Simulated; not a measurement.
# Structure relaxation of VGe3

The calculation used DFT PBE, scalar-relativistic, plane waves, PAW. Cutoff 420 eV, Γ-centred k mesh, Gaussian smearing, collinear spin, first started from parallel moments.

The start puts VGe3 on the BiF3 (D0_3) structure type (Fm-3m, No. 225), with V in place of Bi, Ge in place of F, at a guessed volume.

```xyz
4
Lattice="0.0000 3.0721 3.0721 3.0721 0.0000 3.0721 3.0721 3.0721 0.0000" Properties=species:S:1:pos:R:3 pbc="T T T"
V     0.0000    0.0000    0.0000
Ge    3.0721    3.0721    3.0721
Ge    1.5360    1.5360    1.5360
Ge    4.6081    4.6081    4.6081
```

Cell and atoms relax at zero pressure; the relaxation can't lower the symmetry of the start. After a coarse first stage the cell is made exact in the group found at 0.06 Å.

Formation energies are uncorrected and refer to the elements' standard structures at the same level.

Question: What does it relax into?

Answer: It keeps Fm-3m (No. 225). The result has the BiF3 (D0_3) structure. Conventional cell: a = 6.564 Å. Around V lie 8 Ge at 2.84 Å and 6 Ge at 3.28 Å; around Ge on Wyckoff site b (1 atom of the primitive cell) lie 8 Ge at 2.84 Å and 6 V at 3.28 Å; Ge on Wyckoff site c (2 atoms of the primitive cell) is coordinated by 4 Ge at 2.84 Å, 4 V at 2.84 Å and 6 Ge at 3.28 Å.

```cif
data_structure
_symmetry_space_group_name_H-M 'Fm-3m'
_symmetry_Int_Tables_number 225
_cell_length_a 6.5641
_cell_length_b 6.5641
_cell_length_c 6.5641
_cell_angle_alpha 90.000
_cell_angle_beta 90.000
_cell_angle_gamma 90.000
_cell_volume 282.83
loop_
_atom_site_label
_atom_site_type_symbol
_atom_site_symmetry_multiplicity
_atom_site_Wyckoff_symbol
_atom_site_fract_x
_atom_site_fract_y
_atom_site_fract_z
_atom_site_occupancy
V1 V 4 a 0.00000 0.00000 0.00000 1
Ge1 Ge 4 b 0.50000 0.00000 0.00000 1
Ge2 Ge 8 c 0.25000 0.75000 0.75000 1
```

Question: What are its volume, energy, gap and moment?

Answer: The volume per atom is 17.68 Å³ and the density is 6.31 g/cm³. The energy over the elements is 0.38 eV/atom. The gap on the 12×12×12 mesh is 0 eV (a metal) and the net moment per atom is 0.76 μB. The largest site moment is 2.47 μB.

The final run used a 12×12×12 mesh on its 4-atom cell and 0.10 eV smearing. The k mesh leaves about 4 meV/atom of noise in metals. Symmetry constrained the relaxation, so the result can be a saddle point.

Cost: 3 runs of about 3 core-minutes in all, on Intel Xeon Platinum 8259CL (Skylake/Cascade Lake) (shared hosts).